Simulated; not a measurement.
Theory: DFT PBE, scalar-relativistic, plane waves, PAW. Cutoff 420 eV, Γ-centred meshes of about 0.25 Å⁻¹ or finer for metals and 0.3 Å⁻¹ for insulators (2π included), Gaussian smearing. No spin polarisation.

All energies are static (0 K, no zero-point motion).

Two forms of W2Cl3 were relaxed alike.

A.

```xyz
10
Lattice="3.0642 0.0000 0.0000 -1.5321 2.6537 0.0000 0.0000 0.0000 24.5243" Properties=species:S:1:pos:R:3 pbc="T T T"
W     1.5321    0.8846   16.0864
W     1.5321    0.8846   20.7000
W     0.0000    1.7691    8.4379
W     0.0000    1.7691    3.8243
Cl    0.0000    1.7691   22.4216
Cl    1.5321    0.8846   10.1595
Cl    1.5321    0.8846   18.3932
Cl    0.0000    1.7691   14.3647
Cl    1.5321    0.8846    2.1026
Cl    0.0000    1.7691    6.1311
```

B.

```xyz
5
Lattice="3.1407 0.0000 0.0000 -1.5703 2.7199 0.0000 0.0000 0.0000 11.7342" Properties=species:S:1:pos:R:3 pbc="T T T"
W     0.0000    1.8133    6.8245
W     1.5703    0.9066    4.9097
Cl    1.5703    0.9066    8.5925
Cl    0.0000    1.8133    3.1417
Cl    0.0000    0.0000    0.0000
```

Question: Which is lower in energy, and by how much?

Answer: B is lower, by 291 meV/atom. A has space group P6_3/mmc (No. 194), 19.9 Å³/atom and no gap on its mesh; B has space group P-3m1 (No. 164), 20.0 Å³/atom and no gap. Counting Cl atoms around W (those within 1.25 times the shortest such distance or 1.15 times the sum of covalent radii), A has W 4 and B has W 3. Both come from trial cells of a structure search.

Weakly bound directions are ill-defined at this level, which has no dispersion term (P6_3/mmc, P-3m1), and this can change margins and order among such cells. These runs have no spin–orbit coupling, which can matter for W. In P-3m1 an odd number of electrons in the primitive cell allows no gap without spin; a larger cell or a magnetic state could open one. A magnetic state wasn't ruled out in cells without spin, among them P-3m1. B has imaginary phonons (to 126i cm⁻¹), so it is a saddle point at this level. Other cells relaxed within their symmetry can be saddle points.

Wall times, where recorded: PBE cell relaxation (2 runs, 5 to 10 atoms), 83 s to 4.9 min each on one thread; PBE phonon run, 8.3 min on 3 threads. They ran on Intel Xeon at 2.7 GHz. Launch command of the longest: `dft run input.yaml --threads 3 --pin off --max-ram 7680MiB --backend cpu --events-out ev --progress --plain --runs-dir out`. This isn't a like-for-like benchmark. The hosts were shared with other jobs. The program was a development build.
